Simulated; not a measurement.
CsBr: single run

Run with:

```bash
dft run input.yaml --threads 1 --pin off --max-ram 2560MiB --backend cpu --events-out ev --progress --plain --runs-dir out
```

Input:

```yaml
crystal:
  lattice:
    - [0.0, 3.458695, 3.458695]
    - [3.458695, 0.0, 3.458695]
    - [3.458695, 3.458695, 0.0]
  atoms:
    - { symbol: Cs, position: [0.0, 0.0, 0.0] }
    - { symbol: Br, position: [0.5, 0.5, 0.5] }
  symmetry: { tolerance: 0.0003 }
kpoints:
  mp_grid: { grid: [5, 5, 5], shift: [0, 0, 0] }
magnetization:
  spin_polarized: false
scf:
  occupations: { method: methfessel_paxton, width: 0.15 }
  initial_density: { chi_scale: 0.3 }
  convergence: { dr2_threshold: 1.0e-06 }
hamiltonian:
  pseudopotentials: { kind: paw }
  xc: r2scan
basis:
  ecutwfc: 500
output:
  forces: true
  stress: true
  eigenvalues: true
```

Origin of the cell: a known structure type with other elements, at an estimated volume, so it need not be a known compound.

Output (shortened):

```
SCF iter   1: F=—  HF=-8491.147473 eV  Δρ=1.04e-1  dr2=2.42e1  dr2_τ=2.98e-1
SCF iter   2: F=—  HF=-8483.181862 eV  S|Δr|=    0.00e0  Δρ=3.29e-2  dr2=1.48e0  dr2_τ=3.71e-1
SCF iter   3: F=—  HF=-8482.719657 eV  S|Δr|=    0.00e0  Δρ=8.86e-3  dr2=1.02e-1  dr2_τ=1.94e-3
SCF iter   4: F=—  HF=-8482.699034 eV  S|Δr|=    0.00e0  Δρ=1.63e-3  dr2=3.97e-3  dr2_τ=7.91e-5
SCF iter   5: F=—  HF=-8482.698791 eV  S|Δr|=    0.00e0  Δρ=2.29e-4  dr2=3.54e-5  dr2_τ=2.92e-6
SCF iter   6: F=—  HF=-8482.698809 eV  S|Δr|=    0.00e0  Δρ=7.69e-5  dr2=1.16e-5  dr2_τ=8.64e-7
SCF iter   7: F=-8482.698805 eV  HF=-8482.698806 eV  S|Δr|=    0.00e0  Δρ=1.38e-5  dr2=4.08e-7  dr2_τ=9.04e-9
SCF 1 converged in 7 iterations: F = -8482.698805 eV  dr2 = 4.08e-7
SCF converged after 7 iterations
Stability not checked: this state was not tested for a lower state beside it, because cold or Methfessel-Paxton smearing, or corrected tetrahedra, fill the levels in a way that the test cannot read (fill_not_monotonic; […]
Free energy (F): -8482.698805 eV
Harris-Foulkes:  -8482.698806 eV  (|F-HF|=2.47e-7)
Internal energy: -8482.698805 eV  (E = F + TS)
E sigma→0 (E₀):  -8482.698805 eV
Fermi energy:    4.664061 eV
--- Per-component energies (eV) ---
  E_band       = -71.145640
  E_kinetic    = 279.713304
  E_local      = -461.662586  (includes V_loc(G=0)·N_el)
  E_nonlocal   = 99.429679
  E_hartree    = 142.267049
  E_xc         = -415.608398
  E_vxc        = -255.281331  (∫ρ·V_xc dr)
  E_paw        = -7363.449374  (= ΣΔE_a)
  E_vpaw       = -30.339900  (= ΣTr[D̂ρ^β])
  E_aug_tail   = -0.000000  (compensation charges beyond the density's cutoff)
  E_vtau       = 12.465887  (kinetic-family band-sum trace: ∫τ·v_τ [+ j·A + Jᵃ·Aᵃ] dr)
  E_ewald      = -763.280165
  E_core_change = -0.108314  (= ΣΔE_core)
  E_smearing   = 0.000000  (= −TS)
  Σ components = -8482.698805   (vs F -8482.698805, Δ=0.00e0)
--- Forces (eV/Å), atoms counted from 1 ---
  atom   1  Cs    -0.000000     0.000000     0.000000
  atom   2  Br     0.000000     0.000000    -0.000000
  max |Σ_I F_I| component: 0.0 eV/Å
--- Stress (GPa, compression-positive) ---
        3.155413      -0.000000       0.000000
       -0.000000       3.155413       0.000000
        0.000000       0.000000       3.155413
  P = ⅓ Tr σ = 3.1554 GPa (31.554 kbar)
```

Caveats: the SCF threshold is loose for forces; the SCF threshold is looser than advised for a stress.

It ran for 2 s on 1 thread of Intel(R) Xeon(R) 6975P-C (Granite Rapids) (shared host), peak memory 0.54 GiB, from the program's own first density.
